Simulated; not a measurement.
Level of theory: DFT PBE, scalar-relativistic, plane waves, PAW. All cells share a 420 eV cutoff and Γ-centred k meshes spaced about 0.3 Å⁻¹ or finer (0.25 for metals, 2π included). Collinear spin where magnetic atoms keep a moment.

All energies are static (0 K, no zero-point motion).

Two relaxed structures of WF₅:

1. (ferromagnetic moments up to 0.4 μB)

```xyz
6
Lattice="-3.6670 3.6670 2.0037 3.6670 -3.6670 2.0037 3.6670 3.6670 -2.0037" Properties=species:S:1:pos:R:3 pbc="T T T"
W     0.0000    0.0000    0.0000
F     5.5624    0.6077    0.0000
F     3.0593    1.8954    2.0037
F    -1.8954    3.0593    2.0037
F     0.6077    1.7715    0.0000
F     0.0000    0.0000    2.0037
```

2. (no moments)

```xyz
12
Lattice="5.7481 0.0000 0.0000 -2.0922 6.1112 0.0000 -0.7789 -2.4875 6.3909" Properties=species:S:1:pos:R:3 pbc="T T T"
W     2.8687    2.9533    5.1921
W     0.0084    0.6704    1.1988
F     3.6648    3.3176    3.5506
F     2.0693    1.3630    4.6554
F    -1.3746    2.0670    5.7848
F     1.3649    3.9240    4.7591
F     2.7415    4.9802    0.6388
F    -0.7878    0.3061    2.8403
F     0.8077    2.2607    1.7355
F     4.2516    1.5567    0.6062
F     1.5121   -0.3003    1.6319
F     0.1355   -1.3565    5.7522
```

Task: Which would you expect to be lower, and how large is the difference?

Result: Cell 2 is lower, by 65 meV/atom. Cell 1 has space group I4/m (No. 87), 18.0 Å³/atom and no gap on its mesh; cell 2 has space group P-1 (No. 2), 18.7 Å³/atom and a gap of 1.16 eV. Counting F atoms around W (those within 1.25 times the shortest such distance or 1.15 times the sum of covalent radii; a plus sign parts nearer from farther groups), cell 1 has W 6 and cell 2 has W 4+2. Their magnetic states differ too. In cell 1, W has 4 F at 1.87 Å and 2 F at 2.00 Å; F on a site of symmetry m has 1 W at 1.87 Å; F on a site of symmetry 4/m has 2 W at 2.00 Å. In cell 2, W is surrounded by 4 F at 1.84–1.86 Å, 2 F at 2.10 Å and 1 W at 2.75 Å; F on its first site has 1 W at 1.86 Å; F on its second site is surrounded by 1 W at 1.86 Å; 3 more sites not described. Both come from trial cells of a structure search.

Weakly bound directions are ill-defined at this level, which has no dispersion term (I4/m, P-1), and this can change margins and order among such cells. Spin–orbit coupling, which can matter for W, is left out. Kohn–Sham gaps at this level usually fall short of measured ones. Another magnetic order may lie lower. With atoms moved at random, cell 2 came back. Cell 1 had no clear such test and can be a saddle point.

Wall time of the runs, where recorded: PBE cell relaxation (2 runs, 6 to 12 atoms), 80 to 85 s each on one thread; PBE phonon run, 12 min on 3 threads. They ran on Intel Xeon Platinum 8488C (Sapphire Rapids). Launch command of the longest: `dft run input.yaml --threads 3 --pin off --max-ram 7680MiB --backend cpu --events-out ev --progress --plain --runs-dir out`. This isn't a like-for-like benchmark. The hosts were shared with other jobs. The program was a development build.
